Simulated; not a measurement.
input.yaml

```yaml
crystal:
  lattice:
    - [3.4856343924, 0.0, 0.0]
    - [0.0, 3.4856343924, 0.0]
    - [0.0, 0.0, 3.4856343924]
  atoms:
    - { symbol: Na, position: [0.0, 0.0, 0.0] }
hamiltonian:
  xc: revpbe
  pseudopotentials:
    kind: paw
    paw:
      Na: "pseudopotentials/Na.paw"
basis:
  ecutwfc: 420
  fft_grid_basis: typed
kpoints:
  mp_grid: { grid: [15, 15, 15], shift: [0, 0, 0] }
magnetization:
  spin_polarized: false
scf:
  occupations: { method: fermi_dirac, width: 0.1 }
```

Terminal output

```
Engine: dft, aarch64-unknown-linux-gnu
Pseudopotentials: kind: paw
Pseudopotential: Na, paw, valence charge 9, recommended cutoff 420 eV (normal) 
Functional definition: revPBE
  parameter kappa = 1.245
  parameter beta = 0.06672455060314922
  exchange = pbe_x(kappa = kappa, mu = beta*pi^2/3)
  correlation = pbe_c(beta = beta)
Crystal: 1 atoms, lattice volume = 42.349 Å³
Basis set: ecut = 420 eV, 799 PW (Γ)
Bands: 9, of which v1, the nominal top of the filled ones, is band 5 counted from 1 (4 counted from 0)
Symmetry: 48 space group operations
Space group: Pm-3m (ITA 221), of the structure as read, at distance tolerance 3.5e-5 Å
k-points: 120 of 3375
Non-local potential: Na, projectors of the file, l = 0: 3, l = 1: 2, l = 2: 1
PAW form: soft (Blöchl's): semilocal exchange-correlation on the pseudo side does not see the compensation charge
PAW frozen core: Na, regenerated for the run's functional, and the local potential with it (the file was generated under x = pbe(κ = 0.804, μ = 0.2195149727645171), c = pbe(β = 0.06672455060314922))
PAW one-centre angular grid: Na, 110 points (default); XC on 64 Gauss nodes
Initial density: superposition of atomic densities (neutral atoms: chi_scale 0, normalization atom), corrected by the library's trained network
Initial wavefunctions: pseudopotential atomic-orbital guess
Functional: x = revpbe(κ = 1.245, μ = 0.2195149727645171), c = pbe(β = 0.06672455060314922)
SCF iter   1: F=—  HF=-1488.267540 eV  |F-HF|=—  |Δ(HF+E_count)|=         —  Δρ=2.00e-3  dr2=1.19e-3  ethr=1.77e-3  ⟨swp⟩=5.3  Hψ=6944  notcnv=0
SCF iter   2: F=—  HF=-1488.267186 eV  |F-HF|=—  |Δ(HF+E_count)|=   3.54e-4  Δρ=7.00e-4  dr2=3.95e-4  ethr=1.33e-5  ⟨swp⟩=2.1  Hψ=2499  notcnv=0
SCF iter   3: F=—  HF=-1488.267286 eV  |F-HF|=—  |Δ(HF+E_count)|=   1.00e-4  Δρ=3.08e-4  dr2=6.15e-5  ethr=4.39e-6  ⟨swp⟩=1.0  Hψ=1073  notcnv=0
SCF iter   4: F=—  HF=-1488.267301 eV  |F-HF|=—  |Δ(HF+E_count)|=   1.46e-5  Δρ=1.13e-5  dr2=6.01e-8  ethr=6.83e-7  ⟨swp⟩=1.4  Hψ=1127  notcnv=0  defer=1
iter 5 did not close the SCF: its close was put off for the readings that it lacked (scf_convergence_deferred on its scf_iter line)
SCF iter   5: F=-1488.267301 eV  HF=-1488.267301 eV  |F-HF|=5.72e-10  |Δ(HF+E_count)|=   1.43e-7  Δρ=2.94e-6  dr2=1.57e-9  ethr=6.68e-10  ⟨swp⟩=2.3  Hψ=1647  notcnv=0  defer=1
SCF iter   6: F=-1488.267301 eV  HF=-1488.267301 eV  |F-HF|=1.46e-11  |Δ(HF+E_count)|=  3.30e-11  Δρ=3.48e-7  dr2=1.71e-11  ethr=1.75e-11  ⟨swp⟩=1.0  Hψ=3182  notcnv=0
SCF 1 converged in 6 iterations: F = -1488.267301 eV  dr2 = 1.71e-11
SCF converged after 6 iterations
Free energy (F): -1488.267301 eV
Harris-Foulkes:  -1488.267301 eV  (|F-HF|=1.46e-11)
Internal energy: -1488.250039 eV  (E = F + TS)
E sigma→0 (E₀):  -1488.258670 eV
Entropy (-TS):   -0.017262 eV (-17.262 meV/atom)
Fermi energy:    1.316660 eV
--- Per-component energies (eV) ---
  E_band       = -247.092198
  E_kinetic    = 120.011316
  E_local      = -1496.883616  (includes V_loc(G=0)·N_el)
  E_nonlocal   = 114.867266
  E_hartree    = 551.758973
  E_xc         = -38.482642
  E_vxc        = -49.146069  (∫ρ·V_xc dr)
  E_paw        = -264.791644  (= ΣΔE_a)
  E_vpaw       = -39.459120  (= ΣTr[D̂ρ^β])
  E_aug_tail   = -0.000034  (compensation charges beyond the density's cutoff)
  E_ewald      = -474.711621
  E_core_change = -0.018036  (= ΣΔE_core)
  E_smearing   = -0.017262  (= −TS)
  E_closure    = 0.000000  (closes the sum)
  Σ components = -1488.267301   (vs F -1488.267301, Δ=0.00e0)
```

Cost: the run behind this took 0.95 s of wall time on 2 threads of Arm Neoverse V1. The host was shared, so the time is rough. The program was a development build.
